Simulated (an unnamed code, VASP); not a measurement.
Mn in VASP and in the unnamed code

The input INCAR:

```
SYSTEM = Mn
ALGO = Normal ; EDIFF = 1E-6
ENCUT = 520 ; GGA = CA
ISIF = 2 ; ISMEAR = -1
LASPH = .TRUE. ; LCHARG = .FALSE.
LREAL = .FALSE. ; LWAVE = .FALSE.
NBANDS = 12 ; NELM = 100
PREC = Accurate ; SIGMA = 0.1
```

File KPOINTS:

```
k-points
0
G
  18 18 18
  0 0 0
```

The input POSCAR:

```
Mn
1.0
   -1.3811909897      1.3811909897      1.3811909897
    1.3811909897     -1.3811909897      1.3811909897
    1.3811909897      1.3811909897     -1.3811909897
Mn
1
Direct
    0.0000000000      0.0000000000      0.0000000000
```

Input for the unnamed code:

```yaml
crystal:
  lattice:
    - [-1.3811909897, 1.3811909897, 1.3811909897]
    - [1.3811909897, -1.3811909897, 1.3811909897]
    - [1.3811909897, 1.3811909897, -1.3811909897]
  atoms:
    - { symbol: Mn, position: [0.0, 0.0, 0.0] }
hamiltonian:
  xc: lda
  pseudopotentials:
    kind: paw
    paw:
      Mn: "pseudopotentials/Mn.paw"
basis:
  ecutwfc: 420
  fft_grid_basis: typed
kpoints:
  mp_grid: { grid: [18, 18, 18], shift: [0, 0, 0] }
magnetization:
  spin_polarized: false
scf:
  occupations: { method: fermi_dirac, width: 0.1 }
  lower_state_search: "off"
output:
  stress: true
  write_density: true
  write_potential: true
  elf: true
  volumetric_format: npy
```

Alike in both runs: task single point; functional LDA; k mesh 18 × 18 × 18; occupations fermi-dirac, width 0.1 eV; no spin polarisation.

|  | VASP | unnamed code |
| --- | --- | --- |
| version | VASP 6.6.1 | unnamed code |
| potentials or method | VASP PAW LDA potentials, release 64 (Mn_pv) | plane waves (420 eV) with PAW, scalar-relativistic |
| plane-wave cutoff (eV) | 520 | 420 |
| valence electrons in the cell | 13 | 15 |

```csv
,VASP,unnamed code,unnamed code less VASP
pressure (GPa),-11.5,-11.8,-0.37
```

The two sets of potentials don't hold the same shells in valence. The unnamed code warned: «pseudo_functional_mismatch».

Caveats: the run has no spin polarisation. Spin polarisation is off, so any magnetic state and its effect on volume and gap are missing.
